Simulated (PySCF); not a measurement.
Runs of PySCF 2.14.0 on F4C2. The cell holds a molecule in a box, 6 atoms: a = 12.000 Å, b = 13.000 Å, c = 11.000 Å, α = 90.00°, β = 90.00°, γ = 90.00°. 

```csv
task,level,frozen core bands,conv_tol,exxdiv,grid for exchange and correlation,three-body dispersion term,gap on the mesh (eV)
MP2 correlation energy,HF,6,1e-08 Ha,ewald,-,-,16.21
atomic charges,TM,-,1e-07 Ha,-,"Becke, atom-centred",-,6.09
excitation energies (Tamm-Dancoff),PBE0,6,1e-08 Ha,ewald,"Becke, atom-centred",-,(b)
atomic charges,LC-wPBE+D3,-,1e-07 Ha,ewald,"Becke, atom-centred",no,13.58
atomic charges,M06-L,-,1e-07 Ha,-,"Becke, atom-centred",-,6.41
atomic charges,HLE16,-,1e-07 Ha,-,"Becke, atom-centred",-,(a)
```

Alike in all rows: potentials or basis 6-31g* (all-electron); no spin polarisation; cell as given; k mesh 1 × 1 × 1; smearing fixed.

Q: Estimate the missing entries.

A: (a) 6.02; (b) 8.37.

Caveats: this is a molecule in a periodic box at the Γ point, so its band gap is the HOMO-LUMO gap; the basis of atomic orbitals isn't converged, which shifts pressures, moduli and gaps; the basis is small and the box finite, so much correlation energy is missing and levels can be off by tenths of an eV (some runs); the iterative solver can pass over a root and still report convergence (some runs).

Runs at the PBE level aren't shown here.

Timing: 6 timed runs behind this (inputs of 6 atoms) took 10 s to 2.7 min of wall time each (median 15 s), on 2 threads of Intel Xeon at 2.7 GHz. The hosts were shared, so the times are rough.
